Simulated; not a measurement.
# PdSb (rocksalt): other levels of theory at one geometry

An exercise on one series of results from a longer session: the logs are not shown, and one member is left open.

Computed with an electronic-structure code (DFT at several levels, plane waves, PAW, unless a step's input says otherwise).

1 further run of the same task is left out (it didn't finish). Runs told in other sessions of the task aren't counted.

### The system as given

The structure is cubic, space group Fm-3m (No. 225). Conventional cell: a = 5.553 Å, b = 5.553 Å, c = 5.553 Å, α = 90.00°, β = 90.00°, γ = 90.00°. Pd (site symmetry m-3m) is surrounded by 6 Sb at 2.78 Å. Sb (site symmetry m-3m) has 6 Pd at 2.78 Å in its first shell of neighbours.

Structure file:

```
Pd Sb
1.0
     0.00000    2.77670    2.77670
     2.77670    0.00000    2.77670
     2.77670    2.77670    0.00000
Pd Sb
1 1
Direct
  0.50000 0.50000 0.50000
  0.00000 0.00000 0.00000
```

This cell comes from an earlier session at PBE: 21.409 Å³/atom at 0.03 GPa, on a 12×12×12 mesh, metallic.

Levels to run: PBE+SOC; r²SCAN; PBEsol; LDA; HSE06. Hardware: 2 threads of Arm Neoverse V2, shared host.

The first run:

input.yaml reads:

```yaml
crystal:
  lattice:
    - [0.0, 2.7767012551, 2.7767012551]
    - [2.7767012551, 0.0, 2.7767012551]
    - [2.7767012551, 2.7767012551, 0.0]
  atoms:
    - { symbol: Pd, position: [0.5, 0.5, 0.5] }
    - { symbol: Sb, position: [0.0, 0.0, 0.0] }
basis:
  ecutwfc: 420
  ecutrho_ratio: 4
kpoints:
  mp_grid: { grid: [12, 12, 12] }
hamiltonian:
  xc: pbe
scf:
  occupations: { method: gaussian, width: 0.05 }
output:
  forces: true
  stress: true
  eigenvalues: true
  populations: true
  dos: { projected: true, de: 0.02 }
  write_density: true
  write_potential: true
  elf: true
  volumetric_format: npy
magnetization:
  noncollinear: true
  spin_orbit: true
```

Run with:

```sh
dft run input.yaml --threads 2 --pin off --max-ram 2662MiB --backend cpu --events-out ev --progress --plain --runs-dir out
```

Among the steps run: PBE+SOC; r²SCAN; PBEsol; LDA; HSE06.

One table of the session follows, with a row left open; its other results are not shown here.

| level | pressure (GPa) |
| --- | --- |
| PBE | 0.0 |
| LDA | ? |
| PBEsol | -4.9 |
| PBE+SOC | 0.1 |
| r²SCAN | -2.3 |
| HSE06 | -2.7 |

**Question.** Estimate the row for LDA.

**Answer.** pressure (GPa): -7.6. In the column «pressure (GPa)» it is the lowest.

The pressure runs from -7.6 GPa (LDA) to 0.1 GPa (PBE+SOC); a negative pressure means that level wants a smaller cell, a positive one a larger cell. Total energies of different levels have different zeros and can't be compared.

Limits of these values: Warnings in the runs' records: stress scf threshold loose, filled band counts differ across k points, stress exchange threshold loose.

Wall time of the runs with 2 atoms in the input: LDA single point, 2 s; PBEsol single point, 2 s; r2SCAN single point, 4.8 s; PBE single point, 11 s; PBE single point with spin-orbit coupling, 17 s; HSE06 single point, 20 s. They ran on 2 threads of Arm Neoverse V2. This isn't a like-for-like benchmark. The machines were shared, so the times are rough. The program was a development build.
